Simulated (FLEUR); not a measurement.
# TePd (Pm-3m) in FLEUR: single point with r2SCAN+U

Aim: the single point of TePd with r2SCAN+U.

Everything below comes from runs of FLEUR MaX-R8.1 (later development tree). Logs are shortened: lines on timing, memory, paths and dates and some standing lists are left out, and cuts for length are marked.

**1. The structure**

It takes space group Pm-3m (No. 221, cubic). The conventional cell has a = 3.631 Å, b = 3.631 Å, c = 3.631 Å, α = 90.00°, β = 90.00°, γ = 90.00°. Pd (site symmetry m-3m) is surrounded by 8 Te at 3.14 Å. Te (site symmetry m-3m) is surrounded by 8 Pd at 3.14 Å.

Measurements of this composition are mostly on another form, of space group No. 194.

**2. Single point, r2SCAN+U, collinear spin, ferromagnetic start**

File inp.xml:

```xml
<?xml version="1.0" encoding="UTF-8" standalone="no"?>
<fleurInput fleurInputVersion="0.39">
   <comment>
      TePd                                                                                                
   </comment>
   <calculationSetup>
      <cutoffs Kmax="4.1" Gmax="12.7" GmaxXC="12.7" numbands="0"/>
      <scfLoop itmax="100" minDistance="0.0002" maxIterBroyd="50" imix="Anderson" alpha="0.05" precondParam="0.0" spinf="2.0" sdNocoIR="T"/>
      <coreElectrons ctail="F" frcor="F" kcrel="0" coretail_lmax="0"/>
      <xcFunctional name="LibXC" relativisticCorrections="F">
         <LibXCName exchange="mgga_x_r2scan" correlation="mgga_c_r2scan"/>
         <AuxGGA exchange="117" correlation="130"/>
      </xcFunctional>
      <magnetism jspins="2"/>
      <soc l_soc="F" theta="0.0" phi="0.0" spav="F"/>
      <expertModes spex="0" secvar="F"/>
      <geometryOptimization l_f="F" forcealpha="1.0" forcemix="BFGS" epsdisp="0.00001" epsforce="0.00001"/>
      <ldaU l_linMix="F" mixParam="0.05" spinf="1.0"/>
   </calculationSetup>
   <cell>
      <bzIntegration valenceElectrons="40.0" mode="gauss" fermiSmearingEnergy="0.00183747">
         <kPointListSelection listName="default-1"/>
         <!-- k-points included here -->
         <xi:include xmlns:xi="http://www.w3.org/2001/XInclude" href="kpts.xml"> </xi:include>
      </bzIntegration>
      <!-- symmetry operations included here -->
      <xi:include xmlns:xi="http://www.w3.org/2001/XInclude" href="sym.xml"> </xi:include>
      <bulkLattice scale="1.0">
         <bravaisMatrix>
            <row-1>    6.8617715297193227     0.0000000000000000     0.0000000000000000</row-1>
            <row-2>    0.0000000000000000     6.8617715297193227     0.0000000000000000</row-2>
            <row-3>    0.0000000000000000     0.0000000000000000     6.8617715297193227</row-3>
         </bravaisMatrix>
      </bulkLattice>
[... 20 lines left out ...]
         <mtSphere radius="2.66" gridPoints="879" logIncrement="0.015"/>
         <atomicCutoffs lmax="10" lnonsphr="10"/>
         <electronConfig flipSpins="F">
            <coreConfig>(1s1/2) (2s1/2) (2p1/2) (2p3/2) (3s1/2) (3p1/2) (3p3/2) (4s1/2) (3d3/2) (3d5/2)</coreConfig>
            <valenceConfig>(4p1/2) (4p3/2) (5s1/2) (4d3/2) (4d5/2) (5p1/2) (5p3/2)</valenceConfig>
            <stateOccupation state="(5p1/2)" spinUp="0.666667" spinDown="0.666667"/>
            <stateOccupation state="(5p3/2)" spinUp="1.333333" spinDown="1.333333"/>
         </electronConfig>
         <energyParameters s="5" p="5" d="5" f="4"/>
         <lo type="SCLO" l="1" n="4" eDeriv="0"/>
         <lo type="SCLO" l="1" n="4" eDeriv="1"/>
         <lo type="SCLO" l="2" n="4" eDeriv="0"/>
         <lo type="SCLO" l="2" n="4" eDeriv="1"/>
         <lo type="SCLO" l="0" n="5" eDeriv="2"/>
         <lo type="SCLO" l="3" n="4" eDeriv="2"/>
      </species>
   </atomSpecies>
   <atomGroups>
      <atomGroup species="Palladium 2.000">
         <relPos label="                   1">.0000000000 .0000000000 .0000000000</relPos>
         <force calculate="T" relaxXYZ="TTT"/>
      </atomGroup>
      <atomGroup species="Tellurium (Te)">
         <relPos label="                   2">1.000/2.000 1.000/2.000 1.000/2.000</relPos>
         <force calculate="T" relaxXYZ="TTT"/>
      </atomGroup>
   </atomGroups>
   <output dos="F" band="F" slice="F">
      <checks vchk="F" cdinf="F"/>
      <bandDOS minEnergy="-.5*Htr" maxEnergy="0.5*Htr" sigma="0.015" storeEVData="T"/>
      <vacuumDOS vacdos="F" integ="F" star="F" nstars="0" locx1="0.0" locy1="0.0" locx2="0.0" locy2="0.0" nstm="0" tworkf="0.0"/>
      <unfoldingBand unfoldBand="F" supercellX="1" supercellY="1" supercellZ="1"/>
      <plotting iplot="0" polar="F">
         <plot TwoD="T" vec1="  1.0  0.0  0.0" vec2="  0.0  1.0  0.0" vec3="  0.0  0.0  1.0" zero="  0.0  0.0  0.0" file="plot"/>
      </plotting>
      <chargeDensitySlicing numkpt="0" minEigenval="0.0" maxEigenval="0.0" nnne="0" pallst="F"/>
      <specialOutput eonly="F"/>
      <moessbauerParams electricFieldGradient="T" isomerShift="T" coreHyperfine="T" valenceHyperfine="T"/>
      <magneticCircularDichroism mcd="F" energyLo="-10.0" energyUp="0.0"/>
   </output>
  <!-- We include the file relax.xml here to enable relaxations (see documentation) -->
  <xi:include xmlns:xi="http://www.w3.org/2001/XInclude" href="relax.xml"> <xi:fallback/> </xi:include>
</fleurInput>
```

File crystal.txt:

```
TePd
&input cartesian=F /
3.6310931200  0.0000000000  0.0000000000
0.0000000000  3.6310931200  0.0000000000
0.0000000000  0.0000000000  3.6310931200
1.8897261246
1.0 1.0 1.0

2
46 0.0000000000  0.0000000000  0.0000000000 : 2.000
52 0.5000000000  0.5000000000  0.5000000000

&kpt div1=5 div2=5 div3=5 gamma=T /
```

Potentials or basis: all-electron, FLAPW.

Command:

```
inpgen -f crystal.txt -profile fastHighL
# inp.xml edited to the form shown
fleur_MPI
```

What it wrote:

```text
Welcome to FLEUR        (www.flapw.de)
      MaX-Release 8.1          (www.max-centre.eu)
 func_ids         498         497         498         497
 MetaGGA potential functional detected - V_tau will be computed
 Auxiliary Potential for radial basis: exchange=         117  correlation=         130
The functional 'Re-regularized SCAN exchange by Furness et al' is an exchange functional, it belongs to the 'MGGA' family and is defined in the reference(s):
[1] J. W. Furness, A. D. Kaplan, J. Ning, J. P. Perdew, and J. Sun.,  J. Phys. Chem. Lett. 11, 8208-8215 (2020)
[2] J. W. Furness, A. D. Kaplan, J. Ning, J. P. Perdew, and J. Sun.,  J. Phys. Chem. Lett. 11, 9248-9248 (2020)
The functional 'Re-regularized SCAN correlation by Furness et al' is a correlation functional, it belongs to the 'MGGA' family and is defined in the reference(s):
[1] J. W. Furness, A. D. Kaplan, J. Ning, J. P. Perdew, and J. Sun.,  J. Phys. Chem. Lett. 11, 8208-8215 (2020)
[2] J. W. Furness, A. D. Kaplan, J. Ning, J. P. Perdew, and J. Sun.,  J. Phys. Chem. Lett. 11, 9248-9248 (2020)
 Using same functional for VXC and EXC

 ========== k-point set info ==========
 Selected k-point list: default-1
 k-point list type: mesh
 5 x 5 x 5
 Number of k points: 10

 ------------Calculation Setup---------------------------
 Number of MPI-tasks      :            1
 Number of PE/node        :            1
 Number of OMP-threads    :            1
 Most efficient MPI parallelization for:
           1           2           5          10
 Additional eigenvalue parallelization possible
 Number of basis functions:          473
 Approximate size of matrices (H+S) per k-point:         0.003 GB
 --------------------------------------------------------
The functional 'Hammer, Hansen, and Norskov' is an exchange functional, it belongs to the 'GGA' family and is defined in the reference(s):
[1] B. Hammer, L. B. Hansen, and J. K. Nørskov.,  Phys. Rev. B 59, 7413 (1999)
The functional 'Perdew, Burke & Ernzerhof' is a correlation functional, it belongs to the 'GGA' family and is defined in the reference(s):
[1] J. P. Perdew, K. Burke, and M. Ernzerhof.,  Phys. Rev. Lett. 77, 3865 (1996)
[2] J. P. Perdew, K. Burke, and M. Ernzerhof.,  Phys. Rev. Lett. 78, 1396 (1997)
 Using same functional for VXC and EXC
 Using auxiliary GGA potential for the first iteration of MetaGGA calculation.
 no density matrix found ... skipping LDA+U
 Reset of history
 Reset of history
 Reset of history
 Iteration:     1   Distance:      33.04008602 me/bohr^3
The functional 'Hammer, Hansen, and Norskov' is an exchange functional, it belongs to the 'GGA' family and is defined in the reference(s):
[1] B. Hammer, L. B. Hansen, and J. K. Nørskov.,  Phys. Rev. B 59, 7413 (1999)
The functional 'Perdew, Burke & Ernzerhof' is a correlation functional, it belongs to the 'GGA' family and is defined in the reference(s):
[1] J. P. Perdew, K. Burke, and M. Ernzerhof.,  Phys. Rev. Lett. 77, 3865 (1996)
[2] J. P. Perdew, K. Burke, and M. Ernzerhof.,  Phys. Rev. Lett. 78, 1396 (1997)
 Using same functional for VXC and EXC
 Iteration:     2   Distance:      32.54147946 me/bohr^3
The functional 'Hammer, Hansen, and Norskov' is an exchange functional, it belongs to the 'GGA' family and is defined in the reference(s):
[1] B. Hammer, L. B. Hansen, and J. K. Nørskov.,  Phys. Rev. B 59, 7413 (1999)
The functional 'Perdew, Burke & Ernzerhof' is a correlation functional, it belongs to the 'GGA' family and is defined in the reference(s):
[1] J. P. Perdew, K. Burke, and M. Ernzerhof.,  Phys. Rev. Lett. 77, 3865 (1996)
[2] J. P. Perdew, K. Burke, and M. Ernzerhof.,  Phys. Rev. Lett. 78, 1396 (1997)
 Using same functional for VXC and EXC
 Iteration:     3   Distance:      30.43116781 me/bohr^3
The functional 'Hammer, Hansen, and Norskov' is an exchange functional, it belongs to the 'GGA' family and is defined in the reference(s):
[1] B. Hammer, L. B. Hansen, and J. K. Nørskov.,  Phys. Rev. B 59, 7413 (1999)
The functional 'Perdew, Burke & Ernzerhof' is a correlation functional, it belongs to the 'GGA' family and is defined in the reference(s):
[1] J. P. Perdew, K. Burke, and M. Ernzerhof.,  Phys. Rev. Lett. 77, 3865 (1996)
[2] J. P. Perdew, K. Burke, and M. Ernzerhof.,  Phys. Rev. Lett. 78, 1396 (1997)
 Using same functional for VXC and EXC
 Iteration:     4   Distance:      19.10883412 me/bohr^3
The functional 'Hammer, Hansen, and Norskov' is an exchange functional, it belongs to the 'GGA' family and is defined in the reference(s):
[1] B. Hammer, L. B. Hansen, and J. K. Nørskov.,  Phys. Rev. B 59, 7413 (1999)
The functional 'Perdew, Burke & Ernzerhof' is a correlation functional, it belongs to the 'GGA' family and is defined in the reference(s):
[1] J. P. Perdew, K. Burke, and M. Ernzerhof.,  Phys. Rev. Lett. 77, 3865 (1996)
[2] J. P. Perdew, K. Burke, and M. Ernzerhof.,  Phys. Rev. Lett. 78, 1396 (1997)
 Using same functional for VXC and EXC
 Iteration:     5   Distance:      22.45599470 me/bohr^3
The functional 'Hammer, Hansen, and Norskov' is an exchange functional, it belongs to the 'GGA' family and is defined in the reference(s):
[1] B. Hammer, L. B. Hansen, and J. K. Nørskov.,  Phys. Rev. B 59, 7413 (1999)
The functional 'Perdew, Burke & Ernzerhof' is a correlation functional, it belongs to the 'GGA' family and is defined in the reference(s):
[1] J. P. Perdew, K. Burke, and M. Ernzerhof.,  Phys. Rev. Lett. 77, 3865 (1996)
[2] J. P. Perdew, K. Burke, and M. Ernzerhof.,  Phys. Rev. Lett. 78, 1396 (1997)
 Using same functional for VXC and EXC
 Iteration:     6   Distance:       7.44231940 me/bohr^3
The functional 'Hammer, Hansen, and Norskov' is an exchange functional, it belongs to the 'GGA' family and is defined in the reference(s):
[1] B. Hammer, L. B. Hansen, and J. K. Nørskov.,  Phys. Rev. B 59, 7413 (1999)
The functional 'Perdew, Burke & Ernzerhof' is a correlation functional, it belongs to the 'GGA' family and is defined in the reference(s):
[1] J. P. Perdew, K. Burke, and M. Ernzerhof.,  Phys. Rev. Lett. 77, 3865 (1996)
[2] J. P. Perdew, K. Burke, and M. Ernzerhof.,  Phys. Rev. Lett. 78, 1396 (1997)
 Using same functional for VXC and EXC
 Iteration:     7   Distance:       1.68184019 me/bohr^3
The functional 'Hammer, Hansen, and Norskov' is an exchange functional, it belongs to the 'GGA' family and is defined in the reference(s):
[1] B. Hammer, L. B. Hansen, and J. K. Nørskov.,  Phys. Rev. B 59, 7413 (1999)
The functional 'Perdew, Burke & Ernzerhof' is a correlation functional, it belongs to the 'GGA' family and is defined in the reference(s):
[1] J. P. Perdew, K. Burke, and M. Ernzerhof.,  Phys. Rev. Lett. 77, 3865 (1996)
[2] J. P. Perdew, K. Burke, and M. Ernzerhof.,  Phys. Rev. Lett. 78, 1396 (1997)
 Using same functional for VXC and EXC
 Iteration:     8   Distance:       0.85177818 me/bohr^3
The functional 'Hammer, Hansen, and Norskov' is an exchange functional, it belongs to the 'GGA' family and is defined in the reference(s):
[1] B. Hammer, L. B. Hansen, and J. K. Nørskov.,  Phys. Rev. B 59, 7413 (1999)
The functional 'Perdew, Burke & Ernzerhof' is a correlation functional, it belongs to the 'GGA' family and is defined in the reference(s):
[1] J. P. Perdew, K. Burke, and M. Ernzerhof.,  Phys. Rev. Lett. 77, 3865 (1996)
[2] J. P. Perdew, K. Burke, and M. Ernzerhof.,  Phys. Rev. Lett. 78, 1396 (1997)
 Using same functional for VXC and EXC
 Iteration:     9   Distance:       0.32069837 me/bohr^3
[... 36 lines left out ...]
[1] B. Hammer, L. B. Hansen, and J. K. Nørskov.,  Phys. Rev. B 59, 7413 (1999)
The functional 'Perdew, Burke & Ernzerhof' is a correlation functional, it belongs to the 'GGA' family and is defined in the reference(s):
[1] J. P. Perdew, K. Burke, and M. Ernzerhof.,  Phys. Rev. Lett. 77, 3865 (1996)
[2] J. P. Perdew, K. Burke, and M. Ernzerhof.,  Phys. Rev. Lett. 78, 1396 (1997)
 Using same functional for VXC and EXC
 Iteration:    15   Distance:       0.01647075 me/bohr^3
The functional 'Hammer, Hansen, and Norskov' is an exchange functional, it belongs to the 'GGA' family and is defined in the reference(s):
[1] B. Hammer, L. B. Hansen, and J. K. Nørskov.,  Phys. Rev. B 59, 7413 (1999)
The functional 'Perdew, Burke & Ernzerhof' is a correlation functional, it belongs to the 'GGA' family and is defined in the reference(s):
[1] J. P. Perdew, K. Burke, and M. Ernzerhof.,  Phys. Rev. Lett. 77, 3865 (1996)
[2] J. P. Perdew, K. Burke, and M. Ernzerhof.,  Phys. Rev. Lett. 78, 1396 (1997)
 Using same functional for VXC and EXC
 Iteration:    16   Distance:       0.01023608 me/bohr^3
The functional 'Hammer, Hansen, and Norskov' is an exchange functional, it belongs to the 'GGA' family and is defined in the reference(s):
[1] B. Hammer, L. B. Hansen, and J. K. Nørskov.,  Phys. Rev. B 59, 7413 (1999)
The functional 'Perdew, Burke & Ernzerhof' is a correlation functional, it belongs to the 'GGA' family and is defined in the reference(s):
[1] J. P. Perdew, K. Burke, and M. Ernzerhof.,  Phys. Rev. Lett. 77, 3865 (1996)
[2] J. P. Perdew, K. Burke, and M. Ernzerhof.,  Phys. Rev. Lett. 78, 1396 (1997)
 Using same functional for VXC and EXC
 Iteration:    17   Distance:       0.00539591 me/bohr^3
The functional 'Hammer, Hansen, and Norskov' is an exchange functional, it belongs to the 'GGA' family and is defined in the reference(s):
[1] B. Hammer, L. B. Hansen, and J. K. Nørskov.,  Phys. Rev. B 59, 7413 (1999)
The functional 'Perdew, Burke & Ernzerhof' is a correlation functional, it belongs to the 'GGA' family and is defined in the reference(s):
[1] J. P. Perdew, K. Burke, and M. Ernzerhof.,  Phys. Rev. Lett. 77, 3865 (1996)
[2] J. P. Perdew, K. Burke, and M. Ernzerhof.,  Phys. Rev. Lett. 78, 1396 (1997)
 Using same functional for VXC and EXC
 Iteration:    18   Distance:       0.00280516 me/bohr^3
The functional 'Hammer, Hansen, and Norskov' is an exchange functional, it belongs to the 'GGA' family and is defined in the reference(s):
[1] B. Hammer, L. B. Hansen, and J. K. Nørskov.,  Phys. Rev. B 59, 7413 (1999)
The functional 'Perdew, Burke & Ernzerhof' is a correlation functional, it belongs to the 'GGA' family and is defined in the reference(s):
[1] J. P. Perdew, K. Burke, and M. Ernzerhof.,  Phys. Rev. Lett. 77, 3865 (1996)
[2] J. P. Perdew, K. Burke, and M. Ernzerhof.,  Phys. Rev. Lett. 78, 1396 (1997)
 Using same functional for VXC and EXC
 Iteration:    19   Distance:       0.00100582 me/bohr^3
The functional 'Hammer, Hansen, and Norskov' is an exchange functional, it belongs to the 'GGA' family and is defined in the reference(s):
[1] B. Hammer, L. B. Hansen, and J. K. Nørskov.,  Phys. Rev. B 59, 7413 (1999)
The functional 'Perdew, Burke & Ernzerhof' is a correlation functional, it belongs to the 'GGA' family and is defined in the reference(s):
[1] J. P. Perdew, K. Burke, and M. Ernzerhof.,  Phys. Rev. Lett. 77, 3865 (1996)
[2] J. P. Perdew, K. Burke, and M. Ernzerhof.,  Phys. Rev. Lett. 78, 1396 (1997)
 Using same functional for VXC and EXC
 Iteration:    20   Distance:       0.00015342 me/bohr^3

 ********************************************************************
 Run finished successfully
 Stop message:
   all done
 ********************************************************************
```

It took 74 s on 1 thread of Arm Neoverse V1, shared host; peak memory 0.15 GiB.

What came out:

```
Free energy                                           : -322288.4848 eV
Net moment                                            : 0.08 μB per cell
Site moments                                          : Pd +0.06; Te +0.02 μB
Valence electrons inside the program's atomic spheres : Pd 17.22; Te 19.87 (radii Pd 2.66, Te 2.66 bohr)
```

Levels at points of the mesh, in eV from the Fermi level:
Spin up:
```
           k point  band 17  band 18  band 19  band 20  band 21  band 22  band 23  band 24
(0.00, 0.00, 0.00)    -2.60    -2.60    -0.31    -0.31    -0.31     2.98     7.11     7.11
```
Spin down:
```csv
k point,band 16,band 17,band 18,band 19,band 20,band 21,band 22,band 23,band 24,band 25
"(0.00, 0.00, 0.00)",-2.37,-2.37,-2.37,-0.30,-0.30,-0.30,2.98,7.17,7.17,14.13
```

Eigenvalues of the final occupation matrices:
| site | spin | trace | eigenvalues |
| --- | --- | --- | --- |
| atom type 1 | 1 | 4.45 | 0.87 0.87 0.87 0.92 0.92 |
| atom type 1 | 2 | 4.39 | 0.85 0.85 0.85 0.92 0.92 |

Core levels (eV from the Fermi level):
```
atom                                                                                                                                           levels
1 Pd                1s1/2 -24149.9, 2s1/2 -3521.2, 2p1/2 -3265.3, 2p3/2 -3105.9, 3s1/2 -631.2, 3p1/2 -530.3, 3p3/2 -502.5, 3d3/2 -324.0, 3d5/2 -318.5
2 Te  1s1/2 -31604.9, 2s1/2 -4841.5, 2p1/2 -4535.2, 2p3/2 -4260.7, 3s1/2 -960.1, 3p1/2 -834.3, 3p3/2 -783.1, 4s1/2 -159.8, 3d3/2 -561.5, 3d5/2 -550.8
```

Caveat: with Gaussian smearing the program prints no entropy term, so the energy of a metal isn't a free energy; the meta-GGA is that of a development version, with a GGA for the radial functions and cores and without core tails; the U is typed as a test and isn't derived for this compound. The state reached can hang on the start; a lower one may exist.
